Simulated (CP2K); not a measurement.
NbW:

```
CELL_PARAMETERS angstrom
3.78916 0.00000 0.00000
1.89458 3.28151 0.00000
1.89458 1.09384 3.09384
ATOMIC_POSITIONS crystal
Nb 0.00000 0.00000 0.00000
W 0.50000 0.50000 0.50000
```

The cell was built by a generator and needn't be a form met in nature.

Program: CP2K 2026.2. Alike in all runs: no spin polarisation; cell as given; k mesh 9 × 9 × 9.

Order these runs on this cell by their pressure, lowest first.
A. level LDA; potentials or basis GTH_POTENTIALS Nb GTH-PADE-q13, W GTH-PADE-q14; TZVP-MOLOPT-PBE-GTH basis; smearing fermi-dirac 0.0259 eV; EPS_DEFAULT 1.0E-9; NGRIDS 5; CUTOFF of the grids 450 Ry
B. level RPBE; potentials or basis POTENTIAL_UZH Nb GTH-PBE-q13, W GTH-PBE-q14; TZVP-MOLOPT-PBE-GTH basis; smearing fermi-dirac 0.05 eV; EPS_DEFAULT 1.0E-10; NGRIDS 4; hirshfeld SHAPE_FUNCTION GAUSSIAN; VORONOI_RADII COVALENT; CUTOFF of the grids 675 Ry
C. level BLYP; potentials or basis POTENTIAL_UZH Nb GTH-PBE-q13, W GTH-PBE-q14; TZVP-MOLOPT-PBE-GTH basis; smearing fermi-dirac 0.05 eV; EPS_DEFAULT 1.0E-10; NGRIDS 4; hirshfeld SHAPE_FUNCTION GAUSSIAN; VORONOI_RADII COVALENT; CUTOFF of the grids 675 Ry
D. level PBE; potentials or basis POTENTIAL_UZH Nb GTH-PBE-q13, W GTH-PBE-q14; TZVP-MOLOPT-PBE-GTH basis; smearing fermi-dirac 0.05 eV; EPS_DEFAULT 1.0E-10; NGRIDS 4; hirshfeld SHAPE_FUNCTION GAUSSIAN; VORONOI_RADII COVALENT; CUTOFF of the grids 675 Ry
E. level PBEsol; potentials or basis POTENTIAL_UZH Nb GTH-PBE-q13, W GTH-PBE-q14; TZVP-MOLOPT-PBE-GTH basis; smearing fermi-dirac 0.05 eV; EPS_DEFAULT 1.0E-10; NGRIDS 4; hirshfeld SHAPE_FUNCTION GAUSSIAN; VORONOI_RADII COVALENT; CUTOFF of the grids 675 Ry

A (-18.7 GPa), E (-5.0 GPa), D (0.2 GPa), B (2.4 GPa), C (7.5 GPa).

Caveats: the basis of atomic orbitals isn't converged, which shifts pressures, moduli and gaps; the potentials were made for another functional, which shifts forces and pressure (some runs); so large a pressure means that the cell lies far from this level's equilibrium, or that cutoff or potentials fall short (some runs).

Not every run made on this cell is shown here.

Cost: 5 timed runs behind this (inputs of 2 atoms) took 89 s to 2.2 min of wall time each (median 1.9 min), on one thread of Arm Neoverse V1 or Intel Xeon 6975P-C (Granite Rapids). Of these: LDA band structure, 89 s. Launch command of the longest: `OMP_NUM_THREADS=1 cp2k.psmp -i nbw_charges.inp -o nbw_charges.out`. The hosts were shared with other jobs, which can slow a run.
